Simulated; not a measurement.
# CoSb2O4 (Fmmm) at 3 levels of theory

One geometry, relaxed with PBE; plane waves with PAW potentials, scalar-relativistic. Collinear spin, ending at 1.4 μB a primitive cell. +U rows take U_eff Co 3.32 eV on the d shells. Gaps are the least over mesh and band path; pressure is positive in compression.

```cif
data_structure
_symmetry_space_group_name_H-M 'Fmmm'
_symmetry_Int_Tables_number 69
_cell_length_a 6.0315
_cell_length_b 6.7609
_cell_length_c 10.6378
_cell_angle_alpha 90.000
_cell_angle_beta 90.000
_cell_angle_gamma 90.000
_cell_volume 433.79
loop_
_atom_site_label
_atom_site_type_symbol
_atom_site_symmetry_multiplicity
_atom_site_Wyckoff_symbol
_atom_site_fract_x
_atom_site_fract_y
_atom_site_fract_z
_atom_site_occupancy
Co1 Co 4 b 0.50000 0.00000 0.00000 1
Sb1 Sb 8 f 0.75000 0.25000 0.25000 1
O1 O 16 n 0.21772 0.00000 0.37819 1
```

| level | cutoff (eV) | k mesh | gap (eV) | pressure (GPa) | largest moment (μB) |
| --- | --- | --- | --- | --- | --- |
| PBE | 420 | 8×8×8 | 0 | 0.0 | 1.16 |

Task: What comes out on the same cell with r2SCAN, PBE+U?

Result:
```tsv
level	cutoff (eV)	k mesh	gap (eV)	pressure (GPa)	largest moment (μB)
r2SCAN	500	8×8×8	0	-2.3	1.61
PBE+U	420	8×8×8	0	4.0	1.89
```

The state reached may not be the lowest one. Spin-orbit coupling matters for the bands of heavy elements and is left out. Moments started parallel, and an antiferromagnetic order may lie lower.

The structure comes from a generated guess; another structure or a mixture of phases may lie lower.

Run times: 5 of the runs behind this (inputs of 7 atoms) took 2.9 to 11 min of wall time each (median 7.6 min), on one thread of Arm Neoverse V1. For example: PBE cell relaxation (2 runs), 2.9 to 8.4 min each; PBE+U single point, 7.6 min; r2SCAN single point, 11 min. Each time covers all that its run computed. The hosts were shared, so the times are rough. The program was a development build.
